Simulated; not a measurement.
The elements of this relaxed trial crystal are hidden behind letters.

```
lattice vectors (Å)
  -3.6336    3.6336    2.8803
   3.6336   -3.6336    2.8803
   3.6336    3.6336   -2.8803
fractional positions
X 0.7500 0.2500 0.5000
X 0.2500 0.7500 0.5000
Z 0.0000 0.0000 0.0000
Q 0.0000 0.3217 0.3217
Q 0.0000 0.6783 0.6783
Q 0.3217 0.0000 0.3217
Q 0.6783 0.0000 0.6783
```

These are results of an electronic-structure code, DFT PBE, scalar-relativistic, plane waves, PAW, not measurements. The final run on the 7-atom cell used 420 eV, a Γ-centred 8×8×8 mesh, 0.10 eV smearing and no spin polarisation.

- Space group: I4/mmm (No. 139)
- Conventional cell: a = 7.267 Å, c = 5.761 Å
- Volume per atom: 21.73 Å³
- Density: 3.68 g/cm³
- Energy over the elements: −0.84 eV/atom
- Gap on the 8×8×8 mesh of the 7-atom cell: 0 eV (a metal)

Energies are uncorrected and count from the elements' standard states at the same level.

Question: X is a p-block element of period 4, Z is a p-block element of period 5 and Q is a p-block element of period 2. Which elements are they?

Answer: X = Ge, Z = Te, Q = O, so the formula is Ge2TeO4. Density times volume gives a mean mass of 3.68 × 21.73/1.6605 = 48.2 u per atom, and this set has 48.1 u. Around Ge lie 4 O at 1.94 Å; around Te lie 4 O at 2.34 Å; O is surrounded by 2 Ge at 1.94 Å and 1 Te at 2.34 Å. Other sets within the hints have nearly the same mass, so mass alone doesn't settle it; this one was computed.

Spin–orbit coupling, which can matter for Te, is left out. The zero gap may come from the functional, which often closes small gaps. A structure relaxed within its symmetry needn't be a true minimum. Another cell of the same search, in P1, lies 0.31 eV/atom lower, so this cell isn't the stable form at this level.

Time and hardware: of two of the runs behind this (PBE cell relaxation; inputs of 7 atoms), the shorter took 15 s of wall time and the longer 84 s, on one thread of Intel Xeon 6975P-C (Granite Rapids). Launch command: `dft run input.yaml --threads 1 --pin off --max-ram 2560MiB --backend cpu --events-out ev --progress --plain --runs-dir out`. The hosts were shared with other jobs. The program was a development build.
